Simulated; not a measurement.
**Sn started on a Cs site next to Cs started in the widest void in cubic perovskite CsSnBr3, 41 atoms, charge 0**

All numbers come from an electronic-structure code (PAW, plane waves, no spin–orbit coupling) at the single k point (¼, ¼, ¼) without its symmetry partners. The atoms were relaxed with PBEsol in a fixed cell; other functionals are single points on those atoms unless said otherwise. The valence top and gap of the host come from its small cell on a dense mesh, with the band extrema sought between the mesh points, lined up by the mean potential, PBEsol gap 0.17 eV, r²SCAN gap 0.41 eV.

Cell: a = 11.500 Å, b = 11.500 Å, c = 11.500 Å, α = 90.00°, β = 90.00°, γ = 90.00°.

Nearest atoms after relaxation, from the placed atom (for vacancies from the middle of the vacant sites): Br at 2.83 Å, Br at 2.94 Å, Sn at 3.01 Å, Br at 3.16 Å, Br at 3.31 Å, Cs at 3.57 Å.

Chemical potentials μ are those of reference phases of the elements at zero temperature by the same functional (the usual solids, diamond for C, grey Sn, and the molecules H2, N2, O2, F2, Cl2, Br2 and S8).

| functional | E(defect) − E(host) − Σ nμ + q·E_VBM (eV) | monopole (eV) | alignment (eV) | formation energy at E_F = VBM (eV) | moment (μB) | wall time, shared host |
| --- | --- | --- | --- | --- | --- | --- |
| PBEsol | 2.35 | 0.00 | 0.00 | 2.35 | 0 (no spin) | 6.8 min on 7 threads of Neoverse-V2 (relaxation) |

(1) Estimate the formation energy and moment that r²SCAN gives on these atoms.

r²SCAN one-electron levels near the gap (the ten most localised at most), from the host's valence top:

```csv
level (eV),spin,filling,atoms sharing it,element of the atom with most weight
0.70,both,0.00,5.7,Sn
```

All elements are taken at their own reference at once; growth conditions shift these energies, within the limits that competing phases set.

The ideal cubic host may itself distort, and that gain is in these energies.

One k point and a cell of this size can leave errors of several tenths of an eV in such numbers.

Results:

(1) 2.78 eV at E_F = VBM, moment 0 (no spin).
